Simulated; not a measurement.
# AlGaO3: the band gap up the ladder of functionals

An exercise on one series of results from a longer session: the logs are not shown, and one member is left open.

Code: an electronic-structure code. PAW datasets, plane waves. These are computed values for a spin-unpolarised cell that may be hypothetical; none is a measurement.

## Starting point

The cell was relaxed beforehand with r2SCAN.

Space group C2/m (No. 12), monoclinic; a = 12.097 Å, b = 2.986 Å, c = 5.701 Å, β = 103.5° in the conventional setting, 10.01 Å³ an atom. Ga has 6 O at 1.93–2.06 Å; Al has 4 O at 1.76–1.79 Å; O has 2 Al at 1.76 Å and 1 Ga at 1.96 Å; O has 1 Al at 1.79 Å and 3 Ga at 2.03–2.06 Å; O has 1 Al at 1.76 Å and 2 Ga at 1.93 Å.

Structure file:

```
CELL_PARAMETERS angstrom
6.04861 -1.49277 0.01890
6.04861 1.49277 0.01890
-1.34611 0.00000 5.54023
ATOMIC_POSITIONS crystal
Ga 0.34335 0.34335 0.68610
Ga 0.65665 0.65665 0.31390
Al 0.91070 0.91070 0.20644
Al 0.08930 0.08930 0.79356
O 0.50959 0.50959 0.74529
O 0.49041 0.49041 0.25471
O 0.82821 0.82821 0.43034
O 0.17179 0.17179 0.56966
O 0.15938 0.15938 0.10049
O 0.84062 0.84062 0.89951
```

The first run:

The input, input.yaml:

```yaml
crystal:
  lattice:
    - [6.0486138372, -1.4927685775, 0.0189029773]
    - [6.0486138372, 1.4927685775, 0.0189029773]
    - [-1.3461078395, 0.0, 5.5402294629]
  atoms:
    - { symbol: Ga, position: [0.3433453893, 0.3433453893, 0.6860983193] }
    - { symbol: Ga, position: [0.6566546107, 0.6566546107, 0.3139016807] }
    - { symbol: Al, position: [0.9106978672, 0.9106978672, 0.2064402739] }
    - { symbol: Al, position: [0.0893021328, 0.0893021328, 0.7935597261] }
    - { symbol: O, position: [0.5095923306, 0.5095923306, 0.7452861111] }
    - { symbol: O, position: [0.4904076694, 0.4904076694, 0.2547138889] }
    - { symbol: O, position: [0.8282074036, 0.8282074036, 0.4303432715] }
    - { symbol: O, position: [0.1717925964, 0.1717925964, 0.5696567285] }
    - { symbol: O, position: [0.1593818544, 0.1593818544, 0.1004889095] }
    - { symbol: O, position: [0.8406181456, 0.8406181456, 0.8995110905] }
kpoints:
  mp_grid: { grid: [8, 8, 6] }
  band_path:
    path:
      - [[0.0, 0.0, 0.0], [-0.2661014128533, 0.2661014128533, 4.705803330236e-18]]
      - [[-0.7338985871467, -0.2661014128533, -6.700040206347e-17], [-0.5, -0.5, -6.700040206347e-17], [0.0, 0.0, 0.0], [-0.5, -0.5, 0.5], [-0.7418609481792, -0.2581390518208, 0.5]]
      - [[-0.2581390518208, 0.2581390518208, 0.5], [-5.218752132902e-20, 2.138572254988e-20, 0.5], [0.0, 0.0, 0.0]]
      - [[-0.5, 5.157823167377e-17, 0.5], [0.0, 0.0, 0.0], [-0.5, 7.921868033703e-17, -2.466532691656e-17]]
    npoints: 10
hamiltonian:
  xc: pbe
scf:
  occupations: { method: fermi_dirac, width: 0.02 }
  n_extra_bands: 6
output:
  forces: true
  stress: true
  eigenvalues: true
```

Command:

```console
> dft run input.yaml --threads 2 --pin off --max-ram 29491MiB --backend cpu --events-out ev --progress --plain --runs-dir out
```

Among the steps run: Band structure with PBE; r2SCAN at the same geometry; HSE06 at the same geometry; PBE+SOC at the same geometry; PBE0.

One of the session's tables, all rows but one given; the rest of the session is left out.

| level | gap (eV) |
| --- | --- |
| PBE | 3.50 |
| r2SCAN | 4.22 |
| HSE06 | ? |
| PBE+SOC | 3.50 |
| PBE0 | 6.06 |

**Question.** Estimate the row for HSE06.

**Answer.** gap (eV): 5.33. In the column «gap (eV)» it lies between r2SCAN (4.22) and PBE0 (6.06).

Meshes: PBE 8×8×6, r2SCAN 8×8×6, HSE06 6×6×4, PBE+SOC 8×8×6, PBE0 6×6×4

In words: The gap runs from 3.50 eV (PBE) to 6.06 eV (PBE0). Against HSE06, PBE is short by 1.83 eV, at 66 % of it, and r2SCAN 79 %. PBE0 lies 0.73 eV above HSE06, which differs from it by screening the long-range exchange.

Limits of these values: Warnings in the runs' records: stress scf threshold loose, stress exchange threshold loose.

Cost: 5 timed runs behind this (inputs of 10 atoms) took 13 s to 3.7 min of wall time each (median 31 s), on 2 threads of AMD EPYC 7R13 (Zen 3), plus one NVIDIA H100 GPU for 3 of the runs. Of these: PBE band structure, 13 s on 2 threads; r2SCAN single point, 25 s on 2 threads; PBE0 single point, 2.5 min on one NVIDIA H100 GPU, with 2 threads; HSE06 single point, 3.7 min on one NVIDIA H100 GPU, with 2 threads. This isn't a like-for-like benchmark. The hosts were shared, and the program was a development build.
